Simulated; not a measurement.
# O (diamond type): a single-point run

The task is a single-point run on O (diamond type). The structure is shown as the input types it.

Program: an electronic-structure code. Level of theory: Kohn-Sham DFT, with the functional, basis and potentials that each input names. These are calculated values, not measurements.

### Step 1. The structure to begin with

Symmetry: Fd-3m, No. 227, cubic system. Conventional cell: a = 4.339 Å, b = 4.339 Å, c = 4.339 Å, α = 90.00°, β = 90.00°, γ = 90.00°. O (site symmetry -43m) has 4 O at 1.88 Å in its first shell of neighbours.

Coordinates:

```
CELL_PARAMETERS angstrom
0.00000 2.16960 2.16960
2.16960 0.00000 2.16960
2.16960 2.16960 0.00000
ATOMIC_POSITIONS crystal
O 0.87500 0.87500 0.87500
O 0.12500 0.12500 0.12500
```

### Step 2. The run

The input, input.yaml:

```yaml
crystal:
  lattice:
    - [0.0, 2.1695990356, 2.1695990356]
    - [2.1695990356, 0.0, 2.1695990356]
    - [2.1695990356, 2.1695990356, 0.0]
  atoms:
    - { symbol: O, position: [-0.125, -0.125, -0.125] }
    - { symbol: O, position: [0.125, 0.125, 0.125] }
kpoints:
  mp_grid: { grid: [14, 14, 14] }
  band_path:
    path:
      - [0.0, 0.0, 0.0]
      - [0.5, 0.0, 0.5]
      - [0.625, 0.25, 0.625]
      - [0.375, 0.375, 0.75]
      - [0.0, 0.0, 0.0]
      - [0.5, 0.5, 0.5]
      - [0.5, 0.25, 0.75]
      - [0.5, 0.0, 0.5]
    npoints: 14
scf:
  occupations: { method: fermi_dirac, width: 0.08 }
  max_iter: 80
hamiltonian:
  xc: pbesol
  pseudopotentials: { kind: all_electron, lapw: { basis_error: 0.001 } }
  hubbard: { sites: [{ species: O, l: p, u_eff: -5.0 }] }
output:
  forces: true
  stress: true
  eigenvalues: true
  populations: true
```

Started as:

```sh
> dft run input.yaml --threads 1 --pin off --max-ram 2048MiB --backend cpu --events-out ev --progress --plain --runs-dir out
```

**Question.** How will this run end, and is anything wrong with its input?

This run ends as converged. Convergence says nothing about whether the input makes sense.

In the input, hamiltonian.hubbard.sites is [{species: O, l: p, u_eff: -5.0}]. The U is negative: it rewards fractional occupations of the shell, where a positive U penalises them, and shifts its filled levels up and its empty ones down.

To check: delete hamiltonian.hubbard.sites.

Time and hardware: of two timed runs behind this (inputs of 2 atoms), the shorter needed 10 s of wall time and the longer 13 s, on one thread of Arm Neoverse V2. The hosts were shared, and the program was a development build.
